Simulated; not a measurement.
LaBi built on the CsCl prototype, relaxed with r2SCAN. Space group Pm-3m (No. 221), cubic; a = 4.049 Å in the conventional setting, 33.18 Å³ an atom. Around La lie 8 Bi at 3.51 Å; around Bi lie 8 La at 3.51 Å.

```
La Bi
1.0
     4.04862    0.00000    0.00000
     0.00000    4.04862    0.00000
     0.00000    0.00000    4.04862
La Bi
1 1
Direct
  0.00000 0.00000 0.00000
  0.50000 0.50000 0.50000
```

The questions ask for values computed with a plane-wave code on this geometry. No magnetic order. The prototype was imposed, so other structures may be more stable.

Q: Is there a gap with PBE, and of what kind?

A: PBE gives no gap: the lowest nominally empty band dips 0.55 eV below the top of the last filled one (its bottom at Γ–X (0.60 of the way from Γ), the top at Γ), so the cell is a metal or semimetal at this level.

Q: What does LDA give for the gap (6×6×6 mesh)?

A: LDA gives no gap: the lowest nominally empty band dips 0.55 eV below the top of the last filled one (its bottom at Γ–X (0.60 of the way from Γ), the top at Γ), so the cell is a metal or semimetal at this level.

Q: What does PBE+SOC give for the gap (6×6×6 mesh)?

A: PBE+SOC gives no gap: the lowest nominally empty band dips 0.15 eV below the top of the last filled one (its bottom at X, the top at X–M (0.67 of the way from X)), so the cell is a metal or semimetal at this level.

Q: Roughly how does the cost of the PBE+SOC run (6×6×6) compare with r2SCAN's (6×6×6)?

A: About 2.4 times as much (29 core-seconds against 12 core-seconds, on 2 threads of AMD EPYC (Zen 3) (shared host)).

Q: What do these levels agree on?

A: No level opens a gap, but no hybrid is among them, and semilocal functionals can close a real gap.

Only the levels marked +SOC include spin-orbit coupling.

Where an edge lies off the special points, it is a point of the mesh or the k point where a search put PBE's edge or least direct gap, reused for the other functionals, whose own edges may lie a little apart.
